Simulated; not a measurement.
# GeSe: levels at named points, part 2 of 3

Aim: the band edges of GeSe at several levels of theory, all at one geometry, and what each level costs.

DFT PBE+D3(BJ), scalar-relativistic, plane waves, PAW. Steps at another level of theory say so in their titles or inputs.

## (5) Levels with PBE+D3(BJ)

Contents of input.yaml:

```yaml
crystal:
  lattice:
    - [10.962217357, 0.0, 0.0]
    - [0.0, 3.8785741874, 0.0]
    - [0.0, 0.0, 4.4256704417]
  atoms:
    - { symbol: Ge, position: [0.1232970263, 0.25, 0.1138629737] }
    - { symbol: Ge, position: [0.3767029737, 0.75, 0.6138629737] }
    - { symbol: Ge, position: [0.6232970263, 0.25, 0.3861370263] }
    - { symbol: Ge, position: [0.8767029737, 0.75, 0.8861370263] }
    - { symbol: Se, position: [0.3547006647, 0.25, 0.0021652034] }
    - { symbol: Se, position: [0.1452993353, 0.75, 0.5021652034] }
    - { symbol: Se, position: [0.8547006647, 0.25, 0.4978347966] }
    - { symbol: Se, position: [0.6452993353, 0.75, 0.9978347966] }
basis:
  ecutwfc: 420
kpoints:
  mp_grid: { grid: [4, 8, 6] }
  band_path:
    path:
      - [0.0, 0.0, 0.0]
      - [0.5, 0.0, 0.0]
      - [0.5, 0.5, 0.0]
      - [0.0, 0.5, 0.0]
      - [0.0, 0.0, 0.5]
      - [0.5, 0.0, 0.5]
      - [0.5, 0.5, 0.5]
      - [0.0, 0.5, 0.5]
      - [0.0, 0.0, 0.34375]
      - [0.0, 0.0, -0.067708]
    npoints: 1
hamiltonian:
  xc: pbe
  dispersion: d3bj
scf:
  occupations: { method: gaussian, width: 0.02 }
  n_extra_bands: 7
output:
  forces: true
  stress: true
  eigenvalues: true
```

Started as:

```console
$ dft run input.yaml --threads 4 --pin off --max-ram 10240MiB --backend cpu --events-out ev --progress --plain --runs-dir out
```

What it wrote:

```text
Warning: RAYON_NUM_THREADS=4 ignored (pool sized by the plan → 4); use --threads N
scf.n_extra_bands = 7 over 60 filled bands (N_el = 120.0): the run solves 67 bands
Engine: dft, x86_64-unknown-linux-gnu
Pseudopotentials: kind: paw
Pseudopotential: Ge, paw, valence charge 14, recommended cutoff 420 eV (normal), Ge.paw
Pseudopotential: Se, paw, valence charge 16, recommended cutoff 420 eV (normal), Se.paw
Functional definition: PBE
  parameter kappa = 0.804
  parameter beta = 0.06672455060314922
  exchange = pbe_x(kappa = kappa, mu = beta*pi^2/3)
  correlation = pbe_c(beta = beta)
Crystal: 8 atoms, lattice volume = 188.170 Å³
Basis set: ecut = 420 eV, 3699 PW (Γ), exchange–correlation on 150×54×60 points (8 copies of the dense FFT grid, shifted against one another)
Bands: 67, of which v1, the nominal top of the filled ones, is band 60 counted from 1 (59 counted from 0)
Symmetry: 8 space group operations
Space group: Pnma (ITA 62), of the structure as read, at distance tolerance 5.7e-5 Å
k-points: 60 of 192
Non-local potential: Ge, projectors of the file, l = 0: 2, l = 1: 2, l = 2: 3, l = 3: 1
Non-local potential: Se, projectors of the file, l = 0: 2, l = 1: 2, l = 2: 3, l = 3: 1
PAW form: soft (Blöchl's): semilocal exchange-correlation on the pseudo side does not see the compensation charge
PAW one-centre angular grid: Ge, 590 points (default); XC on 64 Gauss nodes
PAW one-centre angular grid: Se, 590 points (default); XC on 64 Gauss nodes
Initial density: superposition of atomic densities (neutral atoms: chi_scale 0, normalization atom), corrected by the library's trained network
Initial wavefunctions: pseudopotential atomic-orbital guess
Functional: x = pbe(κ = 0.804, μ = 0.2195149727645171), c = pbe(β = 0.06672455060314922)
SCF iter   1: F=—  HF=-39060.910931 eV  |F-HF|=—  |Δ(HF+E_count)|=         —  Δρ=1.39e-3  dr2=4.76e-3  ethr=1.77e-3  ⟨swp⟩=6.1  Hψ=13934  notcnv=0
preconditioner: auto → Resta (q_TF=auto, 2.531 Å⁻¹)  ε∞=5.3  [insulator: Δε(μ)=0.725 eV  Ē_g=8.295 eV  σ=0.020 eV  W_gap=1.00  n_scr=56 (ndim 8)  ℏωp=17.1 eV  f_vac=0.001  D(μ)=0.00/eV (n_scr^D=0)  ε∞_Penn≈5.3]
SCF iter   2: F=—  HF=-39060.908923 eV  |F-HF|=—  |Δ(HF+E_count)|=   2.01e-3  Δρ=7.62e-4  dr2=1.31e-3  ethr=3.96e-6  ⟨swp⟩=2.0  Hψ=8596  notcnv=0  defer=92
SCF iter   3: F=—  HF=-39060.909305 eV  |F-HF|=—  |Δ(HF+E_count)|=   3.82e-4  Δρ=2.10e-4  dr2=9.26e-5  ethr=1.09e-6  ⟨swp⟩=2.0  Hψ=7744  notcnv=0  defer=92
SCF iter   4: F=—  HF=-39060.909259 eV  |F-HF|=—  |Δ(HF+E_count)|=   4.57e-5  Δρ=1.02e-4  dr2=2.24e-5  ethr=7.72e-8  ⟨swp⟩=2.0  Hψ=7482  notcnv=0  defer=92
SCF iter   5: F=—  HF=-39060.909172 eV  |F-HF|=—  |Δ(HF+E_count)|=   8.73e-5  Δρ=2.74e-5  dr2=1.84e-6  ethr=1.87e-8  ⟨swp⟩=2.0  Hψ=7482  notcnv=0  defer=92
SCF iter   6: F=—  HF=-39060.909173 eV  |F-HF|=—  |Δ(HF+E_count)|=   1.05e-6  Δρ=8.68e-6  dr2=1.41e-7  ethr=1.53e-9  ⟨swp⟩=2.0  Hψ=7482  notcnv=0  defer=92
SCF iter   7: F=-39060.909173 eV  HF=-39060.909173 eV  |F-HF|=6.55e-10  |Δ(HF+E_count)|=   1.16e-7  Δρ=1.41e-6  dr2=3.41e-9  ethr=8.33e-11  ⟨swp⟩=7.5  Hψ=17149  notcnv=0
WARN: dispersion: an atom stands within reach of a switch of its C6 between two reference coordination numbers of its element: through that C6 alone, e_disp changes by 0.025 eV or more while the distances to its neighbours run over a stretch of 0.05 Å that contains this geometry (sites counted from 0 in the run's list of atoms or, in a supercell that it derives, in that cell's: here a list of 8) — site 0 (Ge): coordination number 3.237 (about 3.03 to 3.45 with every neighbour 0.05 Å farther or nearer), switch near 3.408 between the references 2.919 (weight 0.79) and 3.897 (weight 0.21), e_disp changing by some 0.03 eV; site 1 (Ge): coordination number 3.237 (about 3.03 to 3.45 with every neighbour 0.05 Å farther or nearer), switch near 3.408 between the references 2.919 (weight 0.79) and 3.897 (weight 0.21), e_disp changing by some 0.03 eV; site 2 (Ge): coordination number 3.237 (about 3.03 to 3.45 with every neighbour 0.05 Å farther or nearer), switch near 3.408 between the references 2.919 (weight 0.79) and 3.897 (weight 0.21), e_disp changing by some 0.03 eV; site 3 (Ge): coordination number 3.237 (about 3.03 to 3.45 with every neighbour 0.05 Å farther or nearer), switch near 3.408 between the references 2.919 (weight 0.79) and 3.897 (weight 0.21), e_disp changing by some 0.03 eV; some 0.12 eV in sum. This is how the published method behaves, and the energy and the forces stay consistent. Where you compare this geometry's total energy with another's, compare their components.e_disp too, and, where the geometries are yours to choose, keep both on one side of the switch, which a site's coordination number tells: a relaxation that ends in reach of it can search the other side under relax.adjacent_minimum: search, except where no move that the cell, the constraints and the symmetry allow carries the atom there
SCF 1 converged in 7 iterations: F = -39060.909173 eV  dr2 = 3.41e-9
NSCF: frozen V_eff on 10 k-points
SCF converged after 7 iterations
Free energy (F): -39060.909173 eV
Harris-Foulkes:  -39060.909173 eV  (|F-HF|=6.55e-10)
Internal energy: -39060.909173 eV  (E = F + TS)
E sigma→0 (E₀):  -39060.909173 eV
Fermi energy:    8.673963 eV
--- Per-component energies (eV) ---
  E_band       = -2113.604568
  E_kinetic    = 909.917995
  E_local      = -18936.981563  (includes V_loc(G=0)·N_el)
  E_nonlocal   = -725.861899
  E_hartree    = 8813.717890
  E_xc         = -717.358558
  E_vxc        = -647.868972  (∫ρ·V_xc dr)
  E_paw        = -15705.287567  (= ΣΔE_a)
  E_vpaw       = -340.241562  (= ΣTr[D̂ρ^β])
  E_aug_tail   = -0.001242  (compensation charges beyond the density's cutoff)
  E_ewald      = -12696.189844
  E_disp       = -2.864385  (pairwise vdW)
  E_smearing   = -0.000000  (= −TS)
  E_closure    = -0.000000  (closes the sum)
  Σ components = -39060.909173   (vs F -39060.909173, Δ=0.00e0)
--- Forces (eV/Å), atoms counted from 1 ---
  atom   1  Ge     0.00084257     0.00000000     0.00027527
  atom   2  Ge    -0.00084257     0.00000000     0.00027527
  atom   3  Ge     0.00084257     0.00000000    -0.00027527
  atom   4  Ge    -0.00084257     0.00000000    -0.00027527
  atom   5  Se    -0.00050907     0.00000000    -0.00025304
  atom   6  Se     0.00050907     0.00000000    -0.00025304
  atom   7  Se    -0.00050907     0.00000000     0.00025304
  atom   8  Se     0.00050907     0.00000000     0.00025304
  max |Σ_I F_I| component: 2.17e-19 eV/Å
--- Stress (GPa, compression-positive) ---
       -0.007957       0.000000       0.000000
        0.000000      -0.014225       0.000000
        0.000000       0.000000       0.006253
  P = ⅓ Tr σ = -0.0053 GPa (-0.053 kbar)
--- Band table (eV; the first three rows and the last of 60) ---
  k-point 0: bands = ["-39.2580", "-39.2579", "-39.2579", "-39.2578", "-39.2569", "-39.2568", "-39.2566", "-39.2565", "-39.2231", "-39.2229", "-39.2228", "-39.2226", "-39.2204", "-39.2202", "-39.2201", "-39.2200", "-39.2093", "-39.2092", "-39.2089", "-39.2088", "-16.2647", "-16.2629", "-16.2614", "-16.2604", "-16.2603", "-16.2600", "-16.2593", "-16.2589", "-16.2351", "-16.2350", "-16.2297", "-16.2294", "-16.2292", "-16.2268", "-16.2176", "-16.2151", "-16.2133", "-16.2130", "-16.2104", "-16.2102", "-6.0496", "-5.6716", "-4.7498", "-4.1683", "0.3180", "0.9180", "2.4552", "2.7514", "3.0179", "4.6295", "4.8355", "4.8988", "4.9988", "5.4524", "6.2357", "6.4818", "6.9166", "7.2305", "7.4734", "8.1016", "9.0372", "10.9663", "10.9942", "11.0136", "11.3291", "11.6589", "11.8327"]
  k-point 1: bands = ["-39.2580", "-39.2579", "-39.2579", "-39.2578", "-39.2569", "-39.2568", "-39.2566", "-39.2565", "-39.2231", "-39.2228", "-39.2228", "-39.2226", "-39.2204", "-39.2202", "-39.2201", "-39.2200", "-39.2093", "-39.2092", "-39.2089", "-39.2088", "-16.2643", "-16.2626", "-16.2616", "-16.2606", "-16.2603", "-16.2603", "-16.2595", "-16.2591", "-16.2344", "-16.2341", "-16.2297", "-16.2294", "-16.2291", "-16.2270", "-16.2175", "-16.2153", "-16.2133", "-16.2128", "-16.2108", "-16.2104", "-5.9244", "-5.5536", "-4.7481", "-4.2188", "-0.0646", "0.7853", "1.6501", "2.3264", "3.2078", "4.9030", "5.1537", "5.3924", "5.5576", "5.5941", "6.2999", "6.8364", "6.9180", "7.0836", "7.6516", "8.0303", "9.1002", "10.3422", "10.8982", "10.9964", "11.2279", "11.3145", "12.0727"]
  k-point 2: bands = ["-39.2580", "-39.2579", "-39.2579", "-39.2578", "-39.2568", "-39.2567", "-39.2566", "-39.2566", "-39.2230", "-39.2229", "-39.2228", "-39.2226", "-39.2203", "-39.2203", "-39.2201", "-39.2200", "-39.2092", "-39.2091", "-39.2090", "-39.2089", "-16.2634", "-16.2619", "-16.2618", "-16.2612", "-16.2611", "-16.2603", "-16.2600", "-16.2596", "-16.2327", "-16.2323", "-16.2300", "-16.2297", "-16.2287", "-16.2275", "-16.2170", "-16.2158", "-16.2131", "-16.2122", "-16.2115", "-16.2109", "-5.5830", "-5.2297", "-4.8357", "-4.4207", "-0.4903", "0.4789", "0.5966", "1.4963", "3.7035", "5.2252", "5.5776", "5.9756", "6.2503", "6.3441", "6.3606", "6.8054", "6.8691", "7.6790", "7.7382", "8.3103", "9.3453", "9.6403", "9.8915", "10.4597", "10.5330", "11.2640", "11.3117"]
  k-point 59: bands = ["-39.2580", "-39.2580", "-39.2580", "-39.2580", "-39.2563", "-39.2563", "-39.2563", "-39.2563", "-39.2228", "-39.2228", "-39.2228", "-39.2228", "-39.2203", "-39.2203", "-39.2203", "-39.2203", "-39.2089", "-39.2089", "-39.2089", "-39.2089", "-16.2664", "-16.2664", "-16.2664", "-16.2664", "-16.2548", "-16.2548", "-16.2548", "-16.2548", "-16.2324", "-16.2324", "-16.2324", "-16.2324", "-16.2241", "-16.2241", "-16.2241", "-16.2241", "-16.2088", "-16.2088", "-16.2088", "-16.2088", "-4.3927", "-4.3927", "-4.3927", "-4.3927", "0.4216", "0.4216", "0.4216", "0.4216", "3.5869", "3.5869", "3.5869", "3.5869", "4.3743", "4.3743", "4.3743", "4.3743", "6.8312", "6.8312", "6.8312", "6.8312", "10.8854", "10.8854", "10.8854", "10.8854", "13.1816", "13.1816", "13.1816"]
```

Run time: 6.5 s. Hardware: 4 threads of AMD EPYC 9R45 (Zen 5), shared host; peak memory 0.97 GiB.

Levels at named points, in eV from the top of the last band filled by count:

```
  point  band 58  band 59  band 60  band 61  band 62  band 63
      Γ    -1.08    -0.84    -0.21     0.72     2.65     2.68
      X    -1.69    -0.46    -0.46     2.36     2.36     2.42
      S    -1.52    -1.52    -1.52     1.48     1.48     1.48
      Y    -1.39    -1.18    -1.18     1.11     1.11     1.21
      Z    -0.96    -0.39    -0.39     1.23     1.23     1.93
      U    -0.58    -0.53    -0.53     1.27     1.27     1.93
      R    -1.48    -1.48    -1.48     2.57     2.57     2.57
      T    -2.18    -1.50    -1.50     2.83     2.83     3.26
   top*    -0.66    -0.53     0.00     1.00     1.37     1.54
bottom*    -1.01    -0.92    -0.22     0.72     2.53     2.67
```

* Points where the relaxation's level has its edges, typed into the path; another level's edges can lie beside them.

(Part 2 of 3 ends here.)
